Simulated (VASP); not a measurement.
Input of a VASP 6.6.1 run:

The input INCAR:

```
SYSTEM = GeSe
PREC = Accurate
ENCUT = 520
EDIFF = 1E-6
ISMEAR = -1
SIGMA = 0.08
LREAL = .False.
LASPH = .True.
NELM = 60
ALGO = Fast
ISIF = 2
LWAVE = .False.
LCHARG = .False.
GGA = PE
NBANDS = 17
```

Contents of KPOINTS:

```
Automatic mesh
0
Gamma
  12 12 12
  0 0 0
```

File POSCAR:

```
GeSe
1.0
    0.0000000000      2.8456082987      2.8030310629
    2.8456082987      0.0000000000      2.8030310629
    2.8456082987      2.8456082987      0.0000000000
Ge Se
1 1
Direct
    0.0000000000      0.0000000000      0.0000000000
    0.5000000000      0.5000000000      0.5000000000
```

Potentials or basis: VASP PAW PBE potentials, release 64 (Ge_d, Se).

Command:

```bash
$ cat potpaw_PBE.64/Ge_d/POTCAR potpaw_PBE.64/Se/POTCAR > POTCAR
$ mpirun -np 1 vasp_std > vasp.out
```

(1) What does it give for the pressure?

(2) Predict the band gap on the k mesh.

Answers

(1) 0.0 GPa.

(2) 0.07 eV, direct.

The PBE single point behind this (2 atoms in its input) took 68 s (wall time) on one MPI rank of Intel Xeon Platinum 8488C (Sapphire Rapids). The host was shared, so the time is rough.
